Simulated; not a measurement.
Input

```yaml
crystal:
  lattice:
    - [3.3572847466, 0.0, 0.0]
    - [-1.6786423733, 2.9074938783, 0.0]
    - [0.0, 0.0, 11.1206692354]
  atoms:
    - { symbol: Sn, position: [1.0, 1.0, 1.0] }
    - { symbol: Sn, position: [1.0, 1.0, 0.5] }
    - { symbol: Sn, position: [0.3333333333, 0.6666666667, 0.25] }
    - { symbol: Sn, position: [0.6666666667, 0.3333333333, 0.75] }
hamiltonian:
  xc: r2scan
  pseudopotentials:
    kind: paw
    paw:
      Sn: "pseudopotentials/Sn.paw"
basis:
  ecutwfc: 500
  fft_grid_basis: typed
kpoints:
  mp_grid: { grid: [14, 14, 4], shift: [0, 0, 0] }
magnetization:
  spin_polarized: false
scf:
  occupations: { method: fermi_dirac, width: 0.1 }
```

Output

```
Engine: dft, x86_64-unknown-linux-gnu
Pseudopotentials: kind: paw
Pseudopotential: Sn, paw, valence charge 14, recommended cutoff 500 eV (meta_gga) 
Functional definition: r2SCAN
  parameter k0 = 0.174
  parameter k1 = 0.065
  parameter a1 = 4.9479
  exchange = r2scan_x(k0 = k0, k1 = k1, a1 = a1)
  correlation = r2scan_c
Crystal: 4 atoms, lattice volume = 108.552 Å³
Basis set: ecut = 500 eV, 2741 PW (Γ), exchange–correlation on 100×100×360 points (64 copies of the dense FFT grid, shifted against one another)
Bands: 32, of which v1, the nominal top of the filled ones, is band 28 counted from 1 (27 counted from 0)
Symmetry: 24 space group operations
Space group: P63/mmc (ITA 194), of the structure as read, at distance tolerance 4.8e-5 Å
k-points: 72 of 784
Non-local potential: Sn, projectors of the file, l = 0: 2, l = 1: 2, l = 2: 2, l = 3: 2
PAW form: soft (Blöchl's): semilocal exchange-correlation on the pseudo side does not see the compensation charge
PAW frozen core: Sn, regenerated for the run's functional (the file was generated under x = pbe(κ = 0.804, μ = 0.2195149727645171), c = pbe(β = 0.06672455060314922))
PAW one-centre angular grid: Sn, 590 points (default); XC on 249 of its mesh's 2787 points in the sphere
Initial density: superposition of atomic densities (neutral atoms: chi_scale 0, normalization atom), corrected by the library's trained network
Initial wavefunctions: pseudopotential atomic-orbital guess
Functional: x = r2scan, c = r2scan; τ floored in thin density (d = 2e-4 eV/Å³)
SCF iter   1: F=—  HF=-24153.590404 eV  |F-HF|=—  |Δ(HF+E_count)|=         —  Δρ=4.99e-3  dr2=1.29e-2  dr2_τ=7.83e-4  ethr=1.77e-3  ⟨swp⟩=7.5  Hψ=21198  notcnv=0  defer=5
automatic band count: the SCF goes on with 36 bands, as 32 were too few: the levels above may hold too much charge
SCF iter   2: F=—  HF=-24153.612530 eV  |F-HF|=—  |Δ(HF+E_count)|=   2.21e-2  Δρ=2.22e-3  dr2=2.98e-3  dr2_τ=8.57e-5  ethr=2.31e-5  ⟨swp⟩=2.0  Hψ=5477  notcnv=0  defer=73
SCF iter   3: F=—  HF=-24153.614311 eV  |F-HF|=—  |Δ(HF+E_count)|=   1.78e-3  Δρ=8.41e-4  dr2=6.31e-4  dr2_τ=1.10e-5  ethr=5.32e-6  ⟨swp⟩=2.0  Hψ=3091  notcnv=0  defer=73
SCF iter   4: F=—  HF=-24153.614889 eV  |F-HF|=—  |Δ(HF+E_count)|=   5.78e-4  Δρ=2.42e-4  dr2=7.27e-5  dr2_τ=3.62e-7  ethr=1.13e-6  ⟨swp⟩=3.0  Hψ=4887  notcnv=0  defer=73
SCF iter   5: F=—  HF=-24153.614982 eV  |F-HF|=—  |Δ(HF+E_count)|=   9.31e-5  Δρ=5.42e-5  dr2=4.06e-6  dr2_τ=4.16e-8  ethr=1.30e-7  ⟨swp⟩=2.0  Hψ=3105  notcnv=0  defer=73
SCF iter   6: F=—  HF=-24153.614987 eV  |F-HF|=—  |Δ(HF+E_count)|=   4.50e-6  Δρ=1.30e-5  dr2=3.00e-7  dr2_τ=3.65e-9  ethr=7.25e-9  ⟨swp⟩=2.3  Hψ=4619  notcnv=0  defer=73
SCF iter   7: F=-24153.614987 eV  HF=-24153.614987 eV  |F-HF|=3.45e-9  |Δ(HF+E_count)|=   1.75e-7  Δρ=3.40e-6  dr2=1.35e-8  dr2_τ=1.54e-10  ethr=1.79e-10  ⟨swp⟩=3.0  Hψ=5371  notcnv=0
SCF 1 converged in 7 iterations: F = -24153.614987 eV  dr2 = 1.35e-8
SCF converged after 7 iterations
Free energy (F): -24153.614987 eV
Harris-Foulkes:  -24153.614987 eV  (|F-HF|=3.45e-9)
Internal energy: -24153.543764 eV  (E = F + TS)
E sigma→0 (E₀):  -24153.579376 eV
Entropy (-TS):   -0.071223 eV (-17.806 meV/atom)
Fermi energy:    10.873360 eV
--- Per-component energies (eV) ---
  E_band       = -358.908687
  E_kinetic    = 742.633739
  E_local      = -3290.740694  (includes V_loc(G=0)·N_el)
  E_nonlocal   = -132.775056
  E_hartree    = 2079.339462
  E_xc         = -1500.298337
  E_vxc        = -420.296331  (∫ρ·V_xc dr)
  E_paw        = -16629.656610  (= ΣΔE_a)
  E_vpaw       = -1443.554573  (= ΣTr[D̂ρ^β])
  E_aug_tail   = -0.000001  (compensation charges beyond the density's cutoff)
  E_vtau       = 27.152155  (kinetic-family band-sum trace: ∫τ·v_τ [+ j·A + Jᵃ·Aᵃ] dr)
  E_ewald      = -5424.987545
  E_core_change = 2.941279  (= ΣΔE_core)
  E_smearing   = -0.071223  (= −TS)
  E_closure    = -0.000000  (closes the sum)
  Σ components = -24153.614987   (vs F -24153.614987, Δ=0.00e0)
```

Launched by

```sh
dft run input.yaml --threads 1 --pin off --max-ram 3584MiB --backend cpu --events-out ev --progress --plain --runs-dir out
```

On 1 thread of Intel(R) Xeon(R) Platinum 8259CL CPU @ 2.50GHz (Skylake/Cascade Lake) (shared host) this took about 36 s of wall time and 36 s of CPU time.
